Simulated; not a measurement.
Computed with DFT PBE, scalar-relativistic, plane waves, PAW. Settings: cutoff 420 eV, Γ-centred meshes spaced at most about 0.3 Å⁻¹, and about 0.25 Å⁻¹ or finer for metals (2π included), Gaussian smearing. No spin polarisation.

All energies are static (0 K, no zero-point motion).

Problem. Which of these relaxed structures of B2Sb3Os is the lowest in energy?
1.

```
CELL_PARAMETERS angstrom
3.29484 0.00000 0.00000
0.00000 3.29484 0.00000
0.00000 0.00000 10.44311
ATOMIC_POSITIONS crystal
B 0.00000 0.00000 0.42093
B 0.00000 0.00000 0.57907
Sb 0.50000 0.50000 0.16068
Sb 0.50000 0.50000 0.50000
Sb 0.50000 0.50000 0.83932
Os 0.00000 0.00000 0.00000
```

2.

```
CELL_PARAMETERS angstrom
4.04855 0.00000 0.00000
0.00000 4.04855 0.00000
0.00000 0.00000 7.53457
ATOMIC_POSITIONS crystal
B 0.50000 0.00000 0.85351
B 0.00000 0.50000 0.14649
Sb 0.50000 0.00000 0.55334
Sb 0.00000 0.50000 0.44666
Sb 0.00000 0.00000 0.00000
Os 0.50000 0.50000 0.00000
```

Solution. 2. The other, cell 1, lies 0.30 eV/atom higher. Forms: cell 2 P-4m2; cell 1 P4/mmm. Cell 2 holds Sb–Sb nets (shortest 2.97 Å); cell 1 holds B–B pairs (shortest 1.65 Å). Both come from invented guesses. Even the lowest of the cells shown lies +0.74 eV/atom against the elements.

No dispersion correction is applied, so the spacing and binding between layers, chains or molecules are poorly described (P4/mmm), and this can change margins and order among such cells. Spin–orbit coupling, which can matter for Os and Sb, is left out. Cells relaxed within their symmetry can be saddle points. Some structure types and database cells were kept out of the candidates from the start, so a known form may be missing.
